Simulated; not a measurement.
**What a trial cell of GaP relaxes into**

Level of theory: DFT PBE, scalar-relativistic, plane waves, PAW. Cutoff 420 eV, Γ-centred k mesh, Gaussian smearing, no spin polarisation in the final step.

The start is a random cell of GaP with space group Cmc2_1 (No. 36), drawn with lower limits on the distances.

```
CELL_PARAMETERS angstrom
2.88304 -2.27301 0.00000
2.88304 2.27301 0.00000
0.00000 0.00000 7.18795
ATOMIC_POSITIONS crystal
Ga 0.85854 0.14146 0.00000
Ga 0.14146 0.85854 0.50000
P 0.75000 0.25000 0.36600
P 0.25000 0.75000 0.86600
```

Cell and atoms relax at zero pressure; the relaxation can't lower the symmetry of the start. After a coarse first stage the cell is made exact in the group found at 0.06 Å.

Energies over the elements count from the elements' standard structures at the same level, with no empirical corrections.

Question: Which crystal results?

Answer: It ends in I4mm (No. 107). Conventional cell: a = 3.460 Å, c = 6.158 Å. Ga has 5 P at 2.40–2.54 Å; P has 5 Ga at 2.40–2.54 Å.

```
Ga P
1.0
    -1.72990    1.72990    3.07911
     1.72990   -1.72990    3.07911
     1.72990    1.72990   -3.07911
Ga P
1 1
Direct
  0.73816 0.73816 0.00000
  0.12784 0.12784 0.00000
```

Question: What are its volume, energy, density and gap?

Answer: The volume per atom is 18.43 Å³, the density is 4.54 g/cm³ and the energy over the elements is -0.09 eV/atom. The gap on the 22×22×22 mesh is 0 eV (a metal).

The final run used a 22×22×22 mesh on its 2-atom cell and 0.10 eV smearing. For metals, differences of a few meV/atom aren't resolved. Symmetry constrained the relaxation, so the result can be a saddle point. The steps took of the order of 2.5 core-minutes in all.